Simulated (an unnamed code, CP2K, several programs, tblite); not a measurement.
Energy against volume for SrCa2S3, ordered on the rocksalt lattice (I4/mmm) with 6 atoms a cell, at fixed shape and fractional coordinates, computed by several methods (PBE and r2SCAN, where shown, with plane waves in the unnamed code); the cell shown is that of r2SCAN. With free coordinates or axes held, a curve is too stiff, and on another method's shape its minimum isn't the method's own volume. It is tetragonal, I4/mmm (No. 139); a = 4.123 Å, c = 17.427 Å in the conventional setting, 24.69 Å³ an atom. Around Ca lie 6 S at 2.82–2.93 Å; around S lie 5 Ca at 2.82–2.92 Å and 1 Sr at 2.97 Å; around S lie 4 Sr at 2.92 Å and 2 Ca at 2.93 Å; around Sr lie 6 S at 2.92–2.97 Å. (Calculated; spin-unpolarised; the phase may be known or hypothetical.) Energies count from each curve's lowest point; fits are third-order Birch-Murnaghan.

```
CELL_PARAMETERS angstrom
-2.06144 2.06144 8.71352
2.06144 -2.06144 8.71352
2.06144 2.06144 -8.71352
ATOMIC_POSITIONS crystal
Ca 0.83187 0.83187 0.00000
S 0.67027 0.67027 0.00000
Ca 0.16813 0.16813 0.00000
S 0.00000 0.00000 0.00000
Sr 0.50000 0.50000 0.00000
S 0.32973 0.32973 0.00000
```

light PBE (260 eV, its own mesh), on the shape of the cell shown:

| V (Å³/atom) | E (meV/atom) |
| --- | --- |
| 22.711 | 38.19 |
| 23.698 | 10.82 |
| 24.686 | 0.00 |
| 25.673 | 4.50 |
| 26.661 | 17.86 |
| 27.648 | 42.04 |

The points scatter about a smooth fit, as a low cutoff and a light mesh can make them, so no fit is quoted.

PBE/SZV (CP2K), on the shape of the cell shown:
```tsv
V (Å³/atom)	E (meV/atom)
21.723	260.36
23.205	135.76
24.686	59.67
26.167	17.87
27.648	0.00
```
The lowest point is an end point, so the minimum isn't bracketed.

GFN2-xTB (tblite), on the shape of the cell shown, as a cluster of 48 atoms at the zone centre:

| V (Å³/atom) | E (meV/atom) |
| --- | --- |
| 21.723 | 33.03 |
| 23.205 | 7.54 |
| 24.686 | 0.00 |
| 26.167 | 0.99 |
| 27.648 | 9.57 |

This method gives a far smaller gap than DFT in a full basis, or none.
The points scatter about a smooth fit, so no fit is quoted.

Question: PBE, on the shape of its own relaxed cell, gives
```
V (Å³/atom)  E (meV/atom)
     23.385         16.71
     24.131          3.96
     24.877          0.00
     25.624          3.57
     26.370         13.57
```
What equilibrium volume and bulk modulus follow?

Answer: V₀ = 24.88 Å³ an atom and B₀ = 54 GPa.

Question: PBE/DZVP (CP2K), on the shape of the cell shown, gives
```csv
V (Å³/atom),E (meV/atom)
21.723,98.38
23.205,27.17
24.686,0.00
26.167,5.24
27.648,34.37
```
What equilibrium volume and bulk modulus follow?

Answer: V₀ = 25.14 Å³ an atom and B₀ = 54 GPa.

The runs are scalar-relativistic, without spin-orbit coupling.

Wall-clock times, where recorded: PBE single point in the unnamed code (11 runs, 6 atoms), 0.98 to 8.1 s each on 2 threads. They ran on Arm Neoverse V2. The times give a sense of scale. The hosts were shared, and the unnamed code was a development build.
